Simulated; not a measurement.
Level of theory: DFT PBE, scalar-relativistic, plane waves, PAW. Cutoff 420 eV, Γ-centred meshes of about 0.25 Å⁻¹ or finer for metals and 0.3 Å⁻¹ for insulators (2π included), Gaussian smearing. No spin polarisation.

Temperature and zero-point effects are left out.

Two relaxed structures of ZrPd2Se5:

A.

```
Zr Pd Se
1.0
     3.76503    0.00000    0.00000
    -1.88252    3.26062    0.00000
     0.00000    0.00000   15.74878
Zr Pd Se
1 2 5
Cartesian
  0.0000 0.0000 0.0000
  0.0000 2.1737 6.2357
  1.8825 1.0869 9.5131
  1.8825 1.0869 5.0208
  0.0000 2.1737 10.7280
  0.0000 0.0000 7.8744
  0.0000 2.1737 1.6001
  1.8825 1.0869 14.1487
```

B.

```
Zr Pd Se
1.0
     3.58586    0.00000    0.00000
     0.00000   16.11585    0.00000
     0.00000    0.00000    6.81914
Zr Pd Se
2 4 10
Direct
  0.00000 0.50000 0.23954
  0.50000 0.00000 0.76046
  0.50000 0.34407 0.43465
  0.50000 0.65593 0.43465
  0.00000 0.15593 0.56535
  0.00000 0.84407 0.56535
  0.50000 0.39221 0.08341
  0.50000 0.60779 0.08341
  0.50000 0.50000 0.54656
  0.00000 0.69566 0.66648
  0.00000 0.30434 0.66648
  0.00000 0.10779 0.91659
  0.00000 0.89221 0.91659
  0.00000 0.00000 0.45344
  0.50000 0.19566 0.33352
  0.50000 0.80434 0.33352
```

Problem. Which is lower in energy, and by how much?

Solution. A is lower, by 23 meV/atom. A has space group P-3m1 (No. 164), 24.2 Å³/atom and no gap on its mesh; B has space group Pmmn (No. 59), 24.6 Å³/atom and no gap. Counting Se atoms around Pd and Zr (those within 1.25 times the shortest such distance or 1.15 times the sum of covalent radii, 1.27 where that leaves under three; a plus sign parts nearer from farther groups), A has Zr 6, Pd 3+3 and B has Zr 6, Pd 5. In A, Zr is surrounded by 6 Se at 2.70 Å; Pd has 3 Se at 2.49 Å and 3 Se at 2.72 Å; Se on a site of symmetry 3m has 3 Pd at 2.49 Å; 2 more sites not described. In B, Zr is surrounded by 6 Se at 2.71–2.76 Å and 4 Pd at 3.36 Å; Pd is surrounded by 5 Se at 2.47–2.63 Å and 2 Zr at 3.36 Å; Se on a site of symmetry m has 1 Pd at 2.52 Å and 2 Zr at 2.71 Å; 2 more sites not described. Both come from trial cells of a structure search.

The k mesh leaves some 4 meV/atom of noise in the energy of each metallic cell. No dispersion correction is applied, so the spacing and binding between layers, chains or molecules are poorly described (P-3m1, Pmmn), and this can change margins and order among such cells. Trial moments fell under 0.15 μB along the way in P-3m1 and Pmmn; another start might hold them. With atoms moved at random, A came back. B had no clear such test and can be a saddle point.

Wall times, where recorded: PBE single point (3 runs, 8 to 16 atoms), 13 to 85 s each on one thread; PBE cell relaxation (8 atoms), 1.7 min on one thread; PBE phonon run, 11 min on 3 threads. They ran on Intel Xeon 6975P-C (Granite Rapids). Launch command of the longest: `dft run input.yaml --threads 3 --pin off --max-ram 7680MiB --backend cpu --events-out ev --progress --plain --runs-dir out`. The times give a sense of scale, and aren't a controlled comparison. The hosts were shared, and the program was a development build.
